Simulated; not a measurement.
# CsCl-type SrOs

Method: PBE, scalar-relativistic; no spin polarisation; PAW, 420 eV, 10×10×10 k-mesh, Gaussian smearing of 0.05 eV; PAW files: the program's generated set soft_2.

```
CELL_PARAMETERS angstrom
3.60037 0.00000 0.00000
0.00000 3.60037 0.00000
0.00000 0.00000 3.60037
ATOMIC_POSITIONS crystal
Sr 0.00000 0.00000 0.00000
Os 0.50000 0.50000 0.50000
```

The structure was built from a prototype; whether the compound forms in it isn't claimed.

The geometry was relaxed with PBE and stays fixed; the gap of the first row includes a band path, the others are on their meshes. A negative pressure means that the level wants a smaller cell.

| level | k-mesh | gap (eV) | P (GPa) | rough cost (core-min) |
| --- | --- | --- | --- | --- |
| PBE | 10×10×10 | metal | 0.0 | – |
| r²SCAN | 10×10×10, 500 eV | metal | -0.9 | 0.15 |
| PBE with spin–orbit coupling | 10×10×10 | metal | 1.1 | 0.4 |

Question: Give the gap and the pressure for PBEsol (10×10×10).

Answer: Gap zero (metallic), pressure -4.1 GPa; cost roughly 3 core-seconds.

Question: Give the gap and the pressure for LDA (10×10×10).

Answer: Gap zero (metallic), pressure -6.6 GPa; cost about 3 core-seconds.

**Why the levels differ.**

To first order a pressure P at this geometry moves the equilibrium volume by ΔV/V ≈ P/B0, with B0 = 64 GPa from PBE's equation of state: PBE with spin–orbit coupling 1.06/63.6 = +1.7 %, about 23.7 Å³/atom; r²SCAN −0.87/63.6 = −1.4 %, about 23.0 Å³/atom; PBEsol −4.12/63.6 = −6.5 %, about 21.8 Å³/atom; LDA −6.63/63.6 = −10.4 %, about 20.9 Å³/atom (from 23.34). These are estimates, not relaxations, and those over 6 % overshoot where the cell shrinks, since it stiffens.

The pressures rise from LDA over PBEsol to PBE. The gradient terms favour an uneven density and so weaken the binding; PBEsol's are smaller than PBE's, and LDA has none.

Pressures are a third of the stress tensor's trace; costs are rough, on shared cores (Arm Neoverse V1).
